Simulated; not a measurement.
# Ti3AlC2: the cost of one run

Program: an electronic-structure code. Level of theory: DFT PBE, scalar-relativistic, plane waves, PAW. These are calculated values, not measurements.

**1. The system as given**

The structure is tetragonal, space group I4/mmm (No. 139). The conventional cell has a = 4.942 Å, b = 4.942 Å, c = 8.458 Å, α = 90.00°, β = 90.00°, γ = 90.00°. Ti (site symmetry mmm) has 2 Ti at 2.47 Å and 2 Al at 2.47 Å as nearest neighbours. Around Ti (site symmetry 4/mmm) lie 2 C at 1.50 Å. Around Al (site symmetry 4/mmm) lie 4 Ti at 2.47 Å and 2 C at 2.73 Å. C (site symmetry 4mm) has 1 Ti at 1.50 Å as nearest neighbours.

Coordinates:

```xyz
6
Lattice="-2.4708 2.4708 4.2289 2.4708 -2.4708 4.2289 2.4708 2.4708 -4.2289" Properties=species:S:1:pos:R:3 pbc="T T T"
Ti    0.0000    2.4708    0.0000
Ti    2.4708    0.0000    0.0000
Ti    0.0000    0.0000    4.2289
Al    0.0000    0.0000    0.0000
C     0.0000    0.0000    2.7286
C     0.0000    0.0000    5.7291
```

The cell is invented: random cell by space group and Wyckoff sites (I4/mmm, No. 139). The dimensions are guesses.

**2. The guess as it stands, on a coarse mesh**

Contents of input.yaml:

```yaml
crystal:
  lattice:
    - [-2.47084881, 2.47084881, 4.22886289]
    - [2.47084881, -2.47084881, 4.22886289]
    - [2.47084881, 2.47084881, -4.22886289]
  atoms:
    - { symbol: Ti, position: [0.5, 0.0, 0.5] }
    - { symbol: Ti, position: [0.0, 0.5, 0.5] }
    - { symbol: Ti, position: [0.5, 0.5, 0.0] }
    - { symbol: Al, position: [0.0, 0.0, 0.0] }
    - { symbol: C, position: [0.32262217, 0.32262217, 0.0] }
    - { symbol: C, position: [0.67737783, 0.67737783, 0.0] }
basis:
  ecutwfc: 420
kpoints:
  mp_grid: { grid: [6, 6, 6] }
hamiltonian:
  xc: pbe
scf:
  occupations: { method: gaussian, width: 0.1 }
  lower_state_search: "off"
output:
  forces: true
  stress: true
  eigenvalues: true
```

The run is started by

```sh
$ dft run input.yaml --threads 1 --pin off --max-ram 2560MiB --backend cpu --events-out ev --progress --plain --runs-dir out
```

Q: Estimate wall time and peak memory on 1 thread of Arm Neoverse V2, shared host.

About 6.3 s, with a peak of 0.4 GiB.
